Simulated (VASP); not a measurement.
# Br2 on the (1 1 0) face of CdTe, part 2 of 6

Wanted: the adsorption energy and geometry of Br2 on the (1 1 0) face of CdTe. The molecule starts over a bridge site, upright. The start is a cell from a database of measured crystal structures.

VASP 6.6.1, plane waves and PAW; the level of theory is named at each step.

So far. Step 2 (Surface relaxation): The run ended after 29 ionic steps, 1.262 eV below its first step, once the forces on the free atoms met EDIFFG = -0.03.

The database entry behind the starting cell differs from later determinations by our own check (an axis about 1.1 % short against later determinations), so it need not match the best structure at ambient conditions.

## Step 3: Vacuum level and density of states

Level of this step: vdW-DF-cx; plane waves and PAW (Cd, Te) (VASP).

A static run writes the electrostatic potential without exchange and correlation (LVHAR), which is flat in the vacuum and gives the level to count from. The dipole correction cancels the field that unlike faces would set up across the vacuum.

Input file INCAR:

```
SYSTEM = CdTe
PREC = Normal
ENCUT = 300
EDIFF = 1E-06
NELM = 120
ISMEAR = 0
SIGMA = 0.05
LREAL = Auto
ALGO = Fast
GGA = CX
AGGAC = 0
LUSE_VDW = .TRUE.
LASPH = .TRUE.
NBANDS = 82
LORBIT = 11
LWAVE = .FALSE.
LCHARG = .TRUE.
IDIPOL = 3
LDIPOL = .TRUE.
DIPOL = 0.5 0.5 0.415
LVHAR = .TRUE.
LVACPOTAV = .TRUE.
LELF = .TRUE.
NEDOS = 1500
```

Input file POSCAR:

```
CdTe
1.0
    9.0651089348      0.0000000000      0.0000000000
    0.0000000000      6.4100000000      0.0000000000
    0.0000000000      0.0000000000     24.9165544674
Cd Te
6 6
Direct
    0.2500000000      0.5000000000      0.3238810600
    0.7500000000      0.5000000000      0.3238810600
    0.5000000000      0.0593389819      0.4262929568
    0.0000000000      0.0593389819      0.4262929568
    0.7500000000      0.4739038572      0.4832965867
    0.2500000000      0.4739038572      0.4832965867
    0.5000000000      0.2500000000      0.3238810600
    0.0000000000      0.2500000000      0.3238810600
    0.7500000000      0.7978515447      0.4088258172
    0.2500000000      0.7978515447      0.4088258172
    0.0000000000      0.2740646812      0.5231557465
    0.5000000000      0.2740646812      0.5231557465
```

Input file KPOINTS:

```
Automatic mesh
0
Gamma
2 3 1
0 0 0
```

The projector-augmented-wave data sets are Cd and Te (PBE family, release 64).

Command:

```bash
> mpirun -np 4 vasp_std
```

What it wrote:

```text
[banner, memory and clock lines left out]
running    4 mpi-ranks, on    1 nodes
 distrk:  each k-point on    4 cores,    1 groups
 distr:  one band on    1 cores,    4 groups

 POSCAR found type information on POSCAR CdTe
 POSCAR found :  2 types and      12 ions
 [... a notice as in an earlier step ...]

 [... a notice as in an earlier step ...]

 LDA part: xc-table for (Slater+PW92), standard interpolation
|                                                                             |
|           W    W    AA    RRRRR   N    N  II  N    N   GGGG   !!!           |
|           W    W   A  A   R    R  NN   N  II  NN   N  G    G  !!!           |
|           W    W  A    A  R    R  N N  N  II  N N  N  G       !!!           |
|           W WW W  AAAAAA  RRRRR   N  N N  II  N  N N  G  GGG   !            |
|           WW  WW  A    A  R   R   N   NN  II  N   NN  G    G                |
|           W    W  A    A  R    R  N    N  II  N    N   GGGG   !!!           |
|                                                                             |
|     The number of bands has been changed from the values supplied in        |
|     The orbitals not found in the WAVECAR file will be initialized with     |
|     random numbers, which is usually adequate. For correlated               |
|     calculations, however, you should redo the groundstate calculation.     |
|     I found NBANDS = 82. Now, NBANDS = 84.                                  |
|                                                                             |

 POSCAR, INCAR and KPOINTS ok, starting setup
 FFT: planning ... GRIDC
 FFT: planning ... GRID_SOFT
 FFT: planning ... GRID
 WAVECAR not read
 entering main loop
       N       E                     dE             d eps       ncg     rms          rms(c)
DAV:   1     0.749435153778E+03    0.74944E+03   -0.26485E+04   672   0.607E+02
DAV:   2     0.702431324328E+02   -0.67919E+03   -0.64638E+03   900   0.183E+02
DAV:   3     0.425422373050E+01   -0.65989E+02   -0.65493E+02   776   0.639E+01
DAV:   4     0.264889700352E+01   -0.16053E+01   -0.16032E+01   816   0.101E+01
DAV:   5     0.261529958271E+01   -0.33597E-01   -0.33594E-01   848   0.157E+00    0.132E+01
RMM:   6     0.453427786828E+01    0.19190E+01   -0.33995E+00   688   0.500E+00    0.102E+01
RMM:   7     0.468533941792E+01    0.15106E+00   -0.13612E+00   750   0.232E+00    0.257E+00
RMM:   8     0.470943756534E+01    0.24098E-01   -0.77323E-02   767   0.891E-01    0.891E-01
RMM:   9     0.471551433856E+01    0.60768E-02   -0.28680E-02   803   0.396E-01    0.307E-01
RMM:  10     0.471613660429E+01    0.62227E-03   -0.26781E-03   842   0.167E-01    0.104E-01
RMM:  11     0.471664251670E+01    0.50591E-03   -0.12262E-03   864   0.986E-02    0.436E-02
RMM:  12     0.471664926865E+01    0.67520E-05   -0.24771E-04   870   0.453E-02    0.410E-02
RMM:  13     0.471662545164E+01   -0.23817E-04   -0.52970E-05   868   0.182E-02    0.425E-02
RMM:  14     0.471661750115E+01   -0.79505E-05   -0.10031E-05   739   0.754E-03    0.461E-02
RMM:  15     0.471660285962E+01   -0.14642E-04   -0.95246E-06   754   0.897E-03    0.633E-02
RMM:  16     0.471633870805E+01   -0.26415E-03   -0.61301E-05   884   0.165E-02    0.139E-01
RMM:  17     0.471627370403E+01   -0.65004E-04   -0.19804E-05   796   0.105E-02    0.140E-01
RMM:  18     0.471627348758E+01   -0.21646E-06   -0.18814E-06   666   0.318E-03
|                                                                             |
|           W    W    AA    RRRRR   N    N  II  N    N   GGGG   !!!           |
|           W    W   A  A   R    R  NN   N  II  NN   N  G    G  !!!           |
|           W    W  A    A  R    R  N N  N  II  N N  N  G       !!!           |
|           W WW W  AAAAAA  RRRRR   N  N N  II  N  N N  G  GGG   !            |
|           WW  WW  A    A  R   R   N   NN  II  N   NN  G    G                |
|           W    W  A    A  R    R  N    N  II  N    N   GGGG   !!!           |
|                                                                             |
|     Did not find any points to average over, which means that no vacuum     |
|     field-free region was found. Please increase the size of  your cell     |
|     in the dimension of the dipole correction to obtain accurate            |
|     workfunction values.                                                    |
|                                                                             |

   1 F= 0.47162735E+01 E0= 0.47162735E+01  d E =-.719897E-11
```

Elapsed: 84 s, on 4 MPI ranks of AMD EPYC 7R43, shared host; peak memory 1.5 GiB; 5.5 min of CPU time.

From OUTCAR (step 3):

```text
 Subroutine GETGRP returns: Found  2 space group operations
 (whereof  2 operations were pure point group operations)

The static configuration has the point symmetry C_1h.

 Found      4 irreducible k-points:

   k-points           NKPTS =      4   k-points in BZ     NKDIM =      4   number of bands    NBANDS=     84

   NELECT =     108.0000    total number of electrons

 dipolmoment           0.000000      0.000000      0.114233 electrons x Angstroem

 E-fermi :  -2.7436

 k-point     1 :       0.0000    0.0000    0.0000
  band No.  band energies     occupation
    ...
     50      -3.8256      2.00000
     51      -3.6243      2.00000
     52      -3.6117      2.00000
     53      -3.5595      2.00000
     54      -2.9689      2.00000
     55      -1.8565      0.00000
     56      -1.3189      0.00000
     57      -0.7328      0.00000
     58      -0.6611      0.00000
     59      -0.1909      0.00000
    ...

 k-point     2 :       0.5000    0.0000    0.0000
  band No.  band energies     occupation
    ...
     50      -4.2890      2.00000
     51      -3.7781      2.00000
     52      -3.7781      2.00000
     53      -3.6305      2.00000
     54      -3.6305      2.00000
     55      -1.1803      0.00000
     56      -1.1803      0.00000
     57      -0.4363      0.00000
     58      -0.4363      0.00000
     59       0.0454      0.00000
    ...

Total vdW correction in eV:     26.2361557

  Total       -0.0467429     -1.7415614      0.1990659      0.0000000      0.3823198      0.0000000
  in kB       -0.0517257     -1.9272157      0.2202867      0.0000000      0.4230759      0.0000000
  external PRESSURE =      -0.5862183 kB  Pullay stress =       0.0000000 kB

 POSITION                                       TOTAL-FORCE (eV/Angst)
 -----------------------------------------------------------------------------------
      2.26628      3.20500      8.07000         0.000000     -0.222297      0.574960
      6.79883      3.20500      8.07000         0.000000     -0.222297      0.574960
      4.53255      0.38036     10.62175        -0.000000      0.000987     -0.013048
      0.00000      0.38036     10.62175         0.000000      0.000987     -0.013048
      6.79883      3.03772     12.04209         0.000000      0.013425      0.020133
      2.26628      3.03772     12.04209         0.000000      0.013425      0.020133
      4.53255      1.60250      8.07000         0.000000      0.186747     -0.565011
      0.00000      1.60250      8.07000         0.000000      0.186747     -0.565011
      6.79883      5.11423     10.18653         0.000000      0.000483     -0.011864
      2.26628      5.11423     10.18653        -0.000000      0.000483     -0.011864
      0.00000      1.75675     13.03524         0.000000      0.020655     -0.005169
      4.53255      1.75675     13.03524         0.000000      0.020655     -0.005169
 -----------------------------------------------------------------------------------
    total drift:                               -0.000000     -0.094940      0.016455

  FREE ENERGIE OF THE ION-ELECTRON SYSTEM (eV)
  ---------------------------------------------------
  free  energy   TOTEN  =         4.7162734876 eV

  energy  without entropy=        4.7162734876  energy(sigma->0) =        4.71627349

Total vdW correction in eV:     26.2364884

 vacuum level on the upper side and lower side of the slab         2.252         1.893

 total charge
# of ion       s       p       d       tot
------------------------------------------
    1        0.506   0.250   9.508  10.264
    2        0.506   0.250   9.508  10.264
    3        0.476   0.312   9.502  10.290
    4        0.476   0.312   9.502  10.290
    5        0.510   0.267   9.500  10.277
    6        0.510   0.267   9.500  10.277
    7        1.368   2.009   0.017   3.395
    8        1.368   2.009   0.017   3.395
    9        1.357   2.030   0.020   3.407
   10        1.357   2.030   0.020   3.407
   11        1.374   1.996   0.019   3.389
   12        1.374   1.996   0.019   3.389
--------------------------------------------------
tot         11.182  13.729  57.132  82.043

[... 5 parts as in an earlier step ...]

[... 4 further parts left out ...]
```

This step gave:

| Property | Result |
| --- | --- |
| electronic cycles | 18 |
| Fermi energy | -2.744 eV |
| dipole moment | 0, 0, 0.1142 e·Å |
| vacuum levels | 2.252, 1.893 eV |
| ionisation potentials of the upper and lower face | 5.221, 4.862 eV |
| electron affinities of the upper and lower face | 4.108, 3.749 eV |
| gap on the k-mesh | 1.112 eV |
| least direct gap on the k-mesh | 1.112 eV |

The density of states has structure finer than the step of the table below, so its rows give means over 0.5 eV, whole bins alone (the curve runs from -11.9 to 7.67 eV). Peaks (eV: height): total -10.43: 35.7, -8.14: 175, -7.62: 36.7, -0.63: 36.2; Cd s -3.96: 6.27, -3.31: 3.81, 2.77: 2.94, 3.03: 4.27; Cd p 4.20: 2.36, 5.18: 2.49, 5.97: 2.19, 6.36: 1.70; Cd d -8.14: 163; Te s -10.82: 10.1, -10.43: 20.1, -7.62: 3.58.

Means over bins of 0.065 eV. Table of density of states by energy, zero at the valence-band top; means over each step; values in states/eV/cell:

```tsv
energy (eV)	total	Cd s	Cd p	Cd d	Te s	Te p
-11.5	0	0	0	0	0	0
-11.0	6.75	0.172	0.0497	0.517	3.90	0.00567
-10.5	17.0	0.218	0.176	2.10	9.61	0.0564
-10.0	0.161	4.6e-4	0.00192	0.0247	0.0899	4.0e-4
-9.5	0	0	0	0	0	0
-9.0	0	0	0	0	0	0
-8.5	17.9	0.00921	0.00596	16.5	0.0135	0.200
-8.0	88.0	0.0887	0.0227	81.4	0.561	0.416
-7.5	13.8	0.0485	0.0351	11.2	1.30	0.0471
-7.0	0	0	0	0	0	0
-6.5	0	0	0	0	0	0
-6.0	0	0	0	0	0	0
-5.5	0	0	0	0	0	0
-5.0	0	0	0	0	0	0
-4.5	0.451	0.0927	0.00978	0.00544	0.00343	0.0931
-4.0	10.2	2.21	0.120	0.213	0.211	2.14
-3.5	5.51	1.20	0.0645	0.123	0.104	1.17
-3.0	5.00	0.981	0.0754	0.129	0.201	1.09
-2.5	4.63	0.494	0.190	0.129	0.178	1.22
-2.0	10.0	0.201	0.647	0.245	0.0632	3.36
-1.5	11.7	0.111	0.780	0.278	0.0386	4.31
-1.0	11.3	0.0805	0.600	0.378	0.0383	4.43
-0.5	12.3	0.0544	0.506	0.445	0.0418	5.22
0.0	0.668	0	0.0238	0.0442	0	0.325
0.5	0	0	0	0	0	0
1.0	0.660	0.0996	0.0150	0.00946	0.0626	0.0967
1.5	3.90	0.615	0.276	0.0423	0.132	0.445
2.0	4.85	0.665	0.307	0.0639	0.154	0.754
2.5	6.62	0.921	0.324	0.125	0.218	1.09
3.0	11.5	1.55	0.606	0.197	0.248	1.82
3.5	6.95	0.525	0.543	0.0883	0.108	0.723
4.0	8.62	0.393	0.651	0.0793	0.125	0.341
4.5	9.47	0.149	0.643	0.124	0.163	0.512
5.0	15.7	0.243	1.26	0.196	0.144	0.857
5.5	18.0	0.216	1.18	0.209	0.147	0.839
6.0	21.5	0.133	1.35	0.285	0.148	0.867
6.5	10.9	0.0732	0.672	0.144	0.0770	0.555
7.0	0.844	0.00843	0.0390	0.0124	7.8e-4	0.0360
```

Zero at the Fermi level. The planar average of the electrostatic potential by height:

```tsv
height (Å)	planar average of the electrostatic potential (eV)
0	4.64
1	4.64
2	4.64
3	4.64
4	4.64
5	4.62
6	4.47
7	2.57
8	-6.44
9	0.825
10	-5.59
11	-1.63
12	0.152
13	-4.83
14	3.21
15	4.88
16	4.99
17	5.00
18	5.00
19	5.00
20	5.00
21	5.00
22	5.00
23	4.68
24	4.64
```

Density of states in the PAW spheres, an atom over height of the layer and energy from the Fermi level.

Ten even steps from '_' (0.00 states/eV) to '@' (1.24 states/eV), each cell a mean:
```
__________
__________
__________
__________
....____..
%%++....##
****..::@@
::++....**
--++::..@@
::==....==
--@@::::##
....____..
..--..__..
......__..
__________
::==::==--
::::__--::
..____::..
--++**..::
::--==....
__________
__________
```
Columns: height of the layer (Å) from 8.1 to 13 (not evenly spaced); rows upwards: energy from the Fermi level (eV) from -4.9 to 0.5.

Force by atom:

```tsv
atom	x (eV/Å)	y (eV/Å)	z (eV/Å)	size
Cd1	0.000	-0.222	0.575	0.616
Cd2	0.000	-0.222	0.575	0.616
Cd3	0.000	0.001	-0.013	0.013
Cd4	0.000	0.001	-0.013	0.013
Cd5	0.000	0.013	0.020	0.024
Cd6	0.000	0.013	0.020	0.024
Te7	0.000	0.187	-0.565	0.595
Te8	0.000	0.187	-0.565	0.595
Te9	0.000	0.000	-0.012	0.012
Te10	0.000	0.000	-0.012	0.012
Te11	0.000	0.021	-0.005	0.021
Te12	0.000	0.021	-0.005	0.021
```

ELF in the cb plane at fractional x = 0.000, with atoms of Cd and Te within 0.2 Å of it. It is the smooth field of the valence electrons, not physical close to the nuclei.

Ten even steps from '0' (0.00 × 1e-1) to '9' (9.32 × 1e-1), each cell a mean:
```
00000000000000014445654211122223221234444100
00000000000000011111111000112222110011112400
00000000000001010000000000011111100000000010
00000000000000000000000000000100000000000000
00000000000000000000000000000000000000000000
00000000000000000000000000000000000011100110
00000000000000000001111100000000001233221111
00000000000000010012344321000000124566542121
00000000000000220124566654200001357788764322
00000000000003011246778876420002468889986422
00000000000000012467888888631013578889998631
00000000000030013589976788742123677668998742
00000000000010124789975689732223687668999742
00000000000000125799997788522222488889999752
00000000000000005789999987321002268999998731
00000000000000001789999874220001237899988300
00000000000000000578988642220002224677767000
```
Columns run along c (16.0 Å, from fractional 0.00 to 0.64 of the cell), rows up along b (6.4 Å). Atoms in or near the plane, at fractional coordinates: Cd at (0.43, 0.06), Te at (0.32, 0.25), Te at (0.52, 0.27).

Electrostatic potential energy in the cb plane at fractional x = 0.000, with atoms of Cd and Te within 0.2 Å of it. With pseudopotentials it is smooth inside the atoms' cores, unlike the true potential.

Ten even steps from '0' (-64 eV) to '9' (2 eV), each cell a mean:
```
99999999999999877778999999999999999999999999
99999999999999988889999999999999999999999999
99999999999999999999999999999999999999999999
99999999999999999999999999999999999999999999
99999999999999999999999999999999999999999999
99999999999999999999999999999999999999999999
99999999999999999999999999999999999999999999
99999999999999999999999999999999999999999999
99999999999999999999999999999999999999999999
99999999887899999999987668999999999999999999
99999998622379999999962003899999999999999999
99999997200048999999840000699999999999999999
99999996000028999899830000699999999999999999
99999997200048887778861002899999999999999999
99999999622378877777886557999999999999999999
99999999988899877677899999999999999999999999
99999999999999877777899999999999999999999999
```
Columns run along c (16.0 Å, from fractional 0.18 to 0.82 of the cell; values clipped at the 3rd and 97th percentile), rows up along b (6.4 Å). Atoms in or near the plane, at fractional coordinates: Cd at (0.43, 0.06), Te at (0.32, 0.25), Te at (0.52, 0.27).

Valence density in the cb plane at fractional x = 0.000, with atoms of Cd and Te within 0.2 Å of it. It is the smooth field of the valence electrons, not physical close to the nuclei.

Ten steps, logarithmic in the rise over the least value, from '0' (-0.3 e/Å³) to '9' (8.2 e/Å³), each cell a mean:
```
33333333333333333333467764333333333333333333
33333333333333333333344443333333333333333333
33333333333333333333333333333333333333333333
33333333333333333333333333333333333333333333
33333333333333333333333333333333333333333333
33333333333333333333333333333333333333333333
33333333333333333333333333333333333333333333
33333333333333333333333333333333333333333333
33333333333333333333333333334443333333333333
33333333333333444433333333344444333333333333
33333333333334444443333333444444433333333333
33333333333344433444333333443134433333333333
33333333333344400444434444443034433333333333
33333333333344433444456654454445433333333333
33333333333334554444578875444444433333333333
33333333333333444444589985444443333333333333
33333333333333333334579975433333333333333333
```
Columns run along c (16.0 Å, from fractional 0.10 to 0.74 of the cell), rows up along b (6.4 Å). Atoms in or near the plane, at fractional coordinates: Cd at (0.43, 0.06), Te at (0.32, 0.25), Te at (0.52, 0.27).

The map of layer states is cut here 0.5 eV above the Fermi level, so it leaves out the states above that, and it starts at -5 eV, leaving out a taller peak below that would set the scale.

The vacuum level lies 5.22 eV above the highest filled level at the upper face; the two faces differ by 0.36 eV, the step that the slab's dipole of 0.114 e·Å makes.

VASP counts the dipole in electrons times Å, so a positive number points the physical dipole along −c.

The program found no field-free point at its default tolerance, but its printed level agrees with the flat part of the planar average.

(Continued in part 3 of 6.)

[Lines on the potential files, build, host, timing and source positions are cut from VASP's logs without a mark.]

[Logs are printed without paths, hosts, clocks, repeated set-up lines and the standing remarks that a program may print on its own settings, such as how far it seeks lower states.]

[Hosts, paths, dates, database ids (printed as entryN), source tags and the programs' standing remarks are cut or masked in the printed files.]

[Runs that stopped without an error message from VASP are left out.]

[In band tables of VASP the shares of atoms and orbitals are scaled to a sum of 1 inside the atoms' spheres.]
